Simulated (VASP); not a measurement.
# Settings for TlBr: dipole of a molecule

TlBr, molecule in box, 2 atoms in the cell. R2SCAN; PAW potentials Br, Tl_d (PBE set). VASP 6.6.1.

Wanted: dipole moment within 0.02 D; HOMO under the vacuum level within 0.05 eV; forces within 0.02 eV/Å.

Starting geometry: molecule relaxed first with the same functional.

POSCAR:
```
TlBr
1.0
   12.6500000000      0.0000000000      0.0000000000
    0.0000000000     12.6500000000      0.0000000000
    0.0000000000      0.0000000000     12.6500000000
Br Tl
1 1
Direct
    0.4999999910      0.5000000119      0.3951590414
    0.5000000090      0.4999999881      0.6048409586
```

The series start from vacuum between images (Å): 10; correction: IDIPOL 4 with LDIPOL; Cutoff ENCUT (eV): 310; PREC: Accurate; program: vasp_gam. Each series keeps the choices made before it, and each single choice may use up half of a tolerance.

## Vacuum between images (Å)

| Vacuum between images (Å) | Dipole moment (D) | HOMO under the vacuum level (eV) | Forces, largest deviation (eV/Å) | SCF iterations | Time (s) |
|---|---|---|---|---|---|
| 6 | 4.658 | 6.549 | 0.055 | 39 | 40 |
| 8 | 4.601 | 6.495 | 0.004 | 44 | 75 |
| 10 | 4.590 | 6.491 | 0.001 | 47 | 166 |
| 15 (reference) | 4.580 | 6.496 | 0.000 | 42 | 328 |

Chosen: 10, the loosest value from which every tighter one stays within half of the tolerance.

## Correction

| Correction | Dipole moment (D) | HOMO under the vacuum level (eV) | Forces, largest deviation (eV/Å) | SCF iterations | Time (s) |
|---|---|---|---|---|---|
| IDIPOL 4 with LDIPOL | 4.590 | 6.491 | 0.000 | 47 | 166 |
| IDIPOL 4 alone | 4.727 | 6.489 | 0.042 | 51 | 145 |
| IDIPOL 4, no DIPOL | no result | no result | no result | 120 | 318 |

Chosen: IDIPOL 4 with LDIPOL; no other choice that stays within half of the tolerance saves 30 % of the time.

## Cutoff ENCUT (eV)

| Cutoff ENCUT (eV) | Dipole moment (D) | HOMO under the vacuum level (eV) | Forces, largest deviation (eV/Å) | SCF iterations | Time (s) |
|---|---|---|---|---|---|
| 240 | 4.589 | 6.491 | 0.004 | 62 | 85 |
| 270 | 4.587 | 6.492 | 0.001 | 59 | 111 |
| 310 | 4.590 | 6.491 | 0.001 | 47 | 166 |
| 420 (reference) | 4.590 | 6.491 | 0.000 | 52 | 194 |

Chosen: 240.

## PREC

| PREC | Dipole moment (D) | HOMO under the vacuum level (eV) | Forces, largest deviation (eV/Å) | SCF iterations | Time (s) |
|---|---|---|---|---|---|
| Accurate | 4.589 | 6.491 | 0.000 | 62 | 85 |
| Normal | 4.594 | 6.487 | 0.002 | 46 | 35 |

Chosen: Normal, the fastest of those that stay within half of the tolerance.

## Program

| Program | Dipole moment (D) | HOMO under the vacuum level (eV) | Forces, largest deviation (eV/Å) | SCF iterations | Time (s) |
|---|---|---|---|---|---|
| vasp_gam | 4.594 | 6.487 | 0.000 | 46 | 35 |
| vasp_std | 4.594 | 6.487 | 0.000 | 86 | 67 |

Chosen: vasp_gam.

## All choices together

| Input | Dipole moment (D) | HOMO under the vacuum level (eV) | Forces, largest deviation (eV/Å) | Time (s) |
|---|---|---|---|---|
| program defaults, 6 A between images, energy correction only (naive) | 5.165 | 6.553 | 0.177 | 8.4 |
| chosen settings | 4.594 | 6.487 | 0.008 | 35 |
| reference settings throughout | 4.586 | 6.493 | 0.000 | 451 |

The tolerance is met.

Values of the reference run: Forces: -1e-6, 0, 0.01689, 1e-6, 0, -0.01689 eV/Å.

## The input

INCAR:
```
SYSTEM = TlBr
PREC = Normal
ENCUT = 240
EDIFF = 1E-6
ISMEAR = 0
SIGMA = 0.01
LREAL = .False.
LASPH = .True.
ALGO = Normal
NELM = 120
LWAVE = .False.
LCHARG = .False.
METAGGA = R2SCAN
LMIXTAU = .True.
ISYM = 0
IDIPOL = 4
DIPOL = 0.5 0.5 0.5
LDIPOL = .True.
LVHAR = .True.
```

KPOINTS:
```
Automatic mesh
0
Gamma
  1 1 1
  0 0 0
```

Commands:
```
cat potpaw_PBE.64/Br/POTCAR potpaw_PBE.64/Tl_d/POTCAR > POTCAR
mpirun -np 4 vasp_gam > vasp.out
```

The chosen input took VASP 6.6.1 35 s on 4 cores (Intel Xeon Platinum 8259CL @ 2.50GHz (Skylake/Cascade Lake)), a shared host.

## An input that fails: centre for the dipole at the corner of the box

It runs to its end, but against the unchanged starting input it is off by 18.400 D in the dipole moment, 0.208 eV in the HOMO under the vacuum level, 0.223 eV/Å in the forces.

Changes against the starting input:
```
- DIPOL = 0.5 0.5 0.5
+ DIPOL = 0.0 0.0 0.0
```
